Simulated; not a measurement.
Computed with DFT PBE, scalar-relativistic, plane waves, PAW. Cutoff 420 eV, Γ-centred meshes of about 0.25 Å⁻¹ or finer for metals and 0.3 Å⁻¹ for insulators (2π included), Gaussian smearing. No spin polarisation.

These are static total energies at zero pressure.

Two forms of Mg3Au were relaxed alike.

A.

```
Mg Au
1.0
     4.82421    0.00000    0.00000
     0.00000    6.06647    0.00000
     0.00000    0.00000    5.29606
Mg Au
6 2
Direct
  0.00000 0.50000 0.63517
  0.50000 0.00000 0.36483
  0.00000 0.24960 0.16873
  0.00000 0.75040 0.16873
  0.50000 0.25040 0.83127
  0.50000 0.74960 0.83127
  0.00000 0.00000 0.68803
  0.50000 0.50000 0.31197
```

B.

```
Mg Au
1.0
     0.00000    3.36967    3.36967
     3.36967    0.00000    3.36967
     3.36967    3.36967    0.00000
Mg Au
3 1
Direct
  0.00000 0.00000 0.00000
  0.25000 0.25000 0.25000
  0.75000 0.75000 0.75000
  0.50000 0.50000 0.50000
```

Question: Which is lower in energy, and by how much?

Answer: A is lower, by 36 meV/atom. A has space group Pmmn (No. 59), 19.4 Å³/atom and no gap on its mesh; B has the BiF3 (D0_3) type, space group Fm-3m (No. 225), 19.1 Å³/atom and no gap. Counting all near atoms (those within 1.25 times the shortest distance at each site; a plus sign parts nearer from farther groups), A has Mg 12, Au 12 and B has Mg 8+6, Au 8+6. In A, around Mg on a site of symmetry mm2 lie 6 Mg at 2.90–3.03 Å, 4 Au at 2.96–3.05 Å and 2 Mg at 3.21 Å; Mg on a site of symmetry m is surrounded by 8 Mg at 2.90–3.21 Å, 3 Au at 2.95–2.96 Å and 1 Au at 3.14 Å; around Au lie 12 Mg at 2.95–3.14 Å. In B, Mg on a site of symmetry m-3m has 8 Mg at 2.92 Å and 6 Au at 3.37 Å; around Mg on a site of symmetry -43m lie 4 Au at 2.92 Å, 4 Mg at 2.92 Å and 6 Mg at 3.37 Å; Au is surrounded by 8 Mg at 2.92 Å and 6 Mg at 3.37 Å. Both come from trial cells of a structure search, whose lowest cell (P4_2/mnm, 20.6 Å³/atom) lies 43 meV/atom below the lower of the two. The part of the Crystallography Open Database at hand lists Mg3Au in space groups No. 165, 194; no cell shown has one of them.

Spin–orbit coupling, which can matter for Au, is left out. With atoms moved at random, A came back. B had no clear such test and can be a saddle point. Some types were kept out of the candidates beforehand, so the set may lack a known form.

Run times: 3 of the runs behind this (PBE cell relaxation; inputs of 4 to 16 atoms) took 13 s to 1.8 min of wall time each, on 1 to 4 threads of AMD EPYC 7R43 (Zen 3). Launch command of the longest: `dft run input.yaml --threads 1 --pin off --max-ram 2560MiB --backend cpu --events-out ev --progress --plain --runs-dir out`. The hosts were shared with other jobs. The program was a development build.
